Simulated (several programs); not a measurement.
**What each method gives for SrBr₂ (fluorite)**

SrBr₂ in the fluorite structure, relaxed with r2SCAN in the unnamed code, was computed with several methods. Space group Fm-3m (No. 225), cubic; conventional cell a = 7.405 Å, 33.84 Å³ an atom. Around Sr lie 8 Br at 3.21 Å; around Br lie 4 Sr at 3.21 Å. Note: simulated data, non-magnetic, for a generated structure that need not be the stable one.

```
Sr Br
1.0
     0.00000    3.70257    3.70257
     3.70257    0.00000    3.70257
     3.70257    3.70257    0.00000
Sr Br
1 2
Cartesian
  0.0000 0.0000 0.0000
  1.8513 1.8513 1.8513
  5.5538 5.5538 5.5538
```

Gaps and times are for a single point on this cell; volume and bulk modulus come from each method's own relaxation or energy curve at fixed shape. Times are rough, from shared hosts (Intel Xeon 6975P-C). PM6 (MOPAC), PM7 (MOPAC), GFN1-xTB (tblite), GFN2-xTB (tblite) treat a cluster of cells at its zone centre, which samples few k points: where these miss a band edge, the gap comes out too large for that reason alone. Gaps from k meshes are read at a limited set of points (mesh, symmetry points, PBE's band edges), so each method's own least gap may be somewhat smaller. xTB and the PM methods were fitted mostly to molecules, and can miss a solid's gap by electronvolts. Minimal bases can be far off for gaps. Times of the plane-wave ladder aren't listed, since it ran on unlike processors and cards. GLLB-SC's gap includes the derivative discontinuity. G0W0 is at finite bands, cutoff and mesh. d marks a direct gap, i an indirect one (no mark: not told apart), a dash a value that wasn't computed or didn't pass its checks.

```tsv
method	kind	gap (eV)	own volume (Å³/atom)	bulk modulus (GPa)	atoms computed	processor time
PBEsol	semilocal	–	32.42	–	3	–
light PBE (260 eV and a coarse mesh)	light plane-wave	4.21 i	–	–	3	0.41 s
PBE	semilocal	4.19 i	34.43	28	3	–
LDA	semilocal	3.78 i	30.98	–	3	–
r2SCAN	semilocal	4.84 i	33.84	31	3	–
PBE/SZV (CP2K)	small basis	3.03 i	–	–	3	–
PBE/single zeta (GPAW)	small basis	4.12 i	–	–	3	–
PM6 (MOPAC)	semi-empirical	7.51	–	–	cluster	–
PBE+SOC	semilocal	4.18 i	–	–	3	–
GLLB-SC (GPAW)	model potential	7.45	–	–	3	–
PM7 (MOPAC)	semi-empirical	8.74	–	–	cluster	–
PBE/DZVP (CP2K)	small basis	4.28 i	34.98	28	3	–
GFN2-xTB (tblite)	tight binding	5.31	34.42	21	cluster	–
GFN1-xTB (tblite)	tight binding	3.49	–	–	cluster	–
DDH-PBE0	hybrid	6.41 i	–	–	3	–
HSE06	hybrid	5.32 i	33.96	–	3	–
PBE0	hybrid	6.01 i	–	–	3	–
r2SCANh	hybrid	5.44 i	–	–	3	–
G0W0@LDA (140 eV screening cutoff)	many-body	6.00	–	–	3	–
G0W0@r2SCAN (140 eV screening cutoff)	many-body	6.45	–	–	3	–
HSE06+SOC	hybrid	5.30 i	–	–	3	–
G0W0@HSE06 (140 eV screening cutoff)	many-body	6.69	–	–	3	–
G0W0@PBE (220 eV screening cutoff)	many-body	6.25	–	–	3	–
```

Against HSE06 (5.32 eV) and with closed or daggered gaps left aside, the nearest gap at the points sampled is that of GFN2-xTB (tblite) (-0.01 eV) and the farthest that of PM7 (MOPAC) (+3.42 eV). HSE06 is only a yardstick of convenience: for gaps this wide it usually falls short of measured ones, so a larger value can be the better one.

Volumes against r2SCAN's: PBEsol -4.2 %, PBE +1.8 %, LDA -8.5 %, PBE/DZVP (CP2K) +3.4 %, GFN2-xTB (tblite) +1.7 %, HSE06 +0.3 %.

Only the rows marked +SOC include spin-orbit coupling.
